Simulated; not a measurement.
These are results of DFT PBE, scalar-relativistic, plane waves, PAW, not measurements. The screen uses 420 eV, coarse Γ-centred meshes (up to 0.6 Å⁻¹ on the start cell), Gaussian smearing of 0.15 eV, tolerances of 0.08 eV/Å and 0.8 GPa and 16 steps at most, with the symmetry of each start kept. Magnetic atoms start with parallel moments. Energies are free energies per atom, good to about 0.1 eV/atom between metallic cells, end volumes are rough, and groups of ends are read at 0.1 Å.

Two unrelaxed guesses for InNiSnSe:

A.

```xyz
4
Lattice="2.9335 -2.9674 0.0000 2.9335 2.9674 0.0000 -0.5114 0.0000 6.4645" Properties=species:S:1:pos:R:3 pbc="T T T"
In   -0.2557    0.0000    3.2323
Ni    0.0000    0.0000    0.0000
Sn    2.9335    0.0000    0.0000
Se    2.6778    0.0000    3.2323
```

B.

```xyz
4
Lattice="2.4445 -2.5832 0.0000 2.4445 2.5832 0.0000 0.0000 0.0000 6.9710" Properties=species:S:1:pos:R:3 pbc="T T T"
In    0.0000    0.0000    0.0000
Ni    2.4445    0.0000    3.4855
Sn    2.4445    0.0000    0.0000
Se    0.0000    0.0000    3.4855
```

Question: Does the order of the two change on relaxation?

Answer: As given, A is lower by 0.66 eV/atom. Relaxed, A is lower by 0.22 eV/atom, so the order holds. A goes from C2/m at 28.1 Å³/atom to C2/m at 23.0 Å³/atom and gains 0.14 eV/atom. B goes from Cmmm at 22.0 Å³/atom to P4/mmm at 22.6 Å³/atom and gains 0.57 eV/atom. The closest pair in A goes from In–Se and Ni–Sn at 2.93 Å to In–Se and Ni–Sn at 2.74 Å. The closest pair in B goes from In–Sn and Ni–Se at 2.44 Å to In–Sn and Ni–Se at 2.82 Å. At the end: counting In, Ni or Sn atoms around Se (for each partner element, those within 1.25 times its shortest distance or 1.15 times the sum of covalent radii, where it is the nearest in units of that sum or under 1.3), A and B both have Se 6.

No Hubbard U is applied to the 3d shell of Ni. Other magnetic orders may lie lower.

Cost: of two of the runs behind this (PBE cell relaxation; inputs of 4 atoms), the shorter took 3.1 min of wall time and the longer 3.4 min, on one thread of Intel Xeon at 2.5 GHz (Skylake/Cascade Lake). Launch command: `dft run input.yaml --threads 1 --pin off --max-ram 2560MiB --backend cpu --events-out ev --progress --plain --runs-dir out`. The hosts were shared, and the program was a development build.
